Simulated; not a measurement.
Method: DFT PBE, scalar-relativistic, plane waves, PAW. Settings: cutoff 420 eV, Γ-centred meshes spaced at most about 0.3 Å⁻¹, and about 0.25 Å⁻¹ or finer for metals (2π included), Gaussian smearing. No spin polarisation.

Each guess is relaxed in cell and atoms at zero pressure, on a coarse mesh first where it starts far from rest and then on a converged one. The steps can't lower the symmetry of the start, but it can rise. Energies are static (0 K, no zero-point motion).

Two unrelaxed guesses for HfGa2Te3:

A.

```
Hf Ga Te
1.0
     3.13031    1.80728    4.92896
    -3.13031    1.80728    4.92896
     0.00000   -3.61457    4.92896
Hf Ga Te
1 2 3
Direct
  0.00000 0.00000 0.00000
  0.62572 0.62572 0.62572
  0.37428 0.37428 0.37428
  0.00000 0.50000 0.00000
  0.50000 0.00000 0.00000
  0.00000 0.00000 0.50000
```

B.

```
Hf Ga Te
1.0
     6.74282    0.00000    0.00000
    -3.37141    5.83946    0.00000
     0.00000    0.00000    3.90699
Hf Ga Te
1 2 3
Direct
  0.00000 0.00000 0.50000
  0.66667 0.33333 0.50000
  0.33333 0.66667 0.50000
  0.00000 0.50000 0.00000
  0.50000 0.50000 0.00000
  0.50000 0.00000 0.00000
```

Task: Do they relax into the same structure? If not, which is lower?

Result: No. A ends lower, by 0.85 eV/atom. A: R-3m at 27.9 Å³/atom → R-3m at 31.5 Å³/atom; B: P6/mmm at 25.6 Å³/atom → P6/mmm at 29.2 Å³/atom. Counting Te atoms around Ga and Hf (those within 1.25 times the shortest such distance or 1.15 times the sum of covalent radii, 1.27 where that leaves under three; the shortest distance is added where it exceeds 1.18 times the sum of covalent radii), the end of A has Hf 6, Ga 3 and the end of B has Hf 12 from 4.1 Å, Ga 6. End of A. Conventional cell: a = 7.938 Å, c = 10.386 Å. Hf is surrounded by 6 Te at 2.87 Å; Ga has 3 Te at 3.01 Å and 1 Ga at 3.03 Å; Te is surrounded by 2 Hf at 2.87 Å and 2 Ga at 3.01 Å. End of B. Conventional cell: a = 7.450 Å, c = 3.648 Å. Around Hf lie 2 Hf at 3.65 Å and 12 Te at 4.15 Å; Ga has 6 Te at 2.82 Å; Te is surrounded by 4 Ga at 2.82 Å, 6 Te at 3.65–3.72 Å and 4 Hf at 4.15 Å.

Ends held by symmetry can be saddle points. These runs have no spin–orbit coupling, which can matter for Hf and Te.
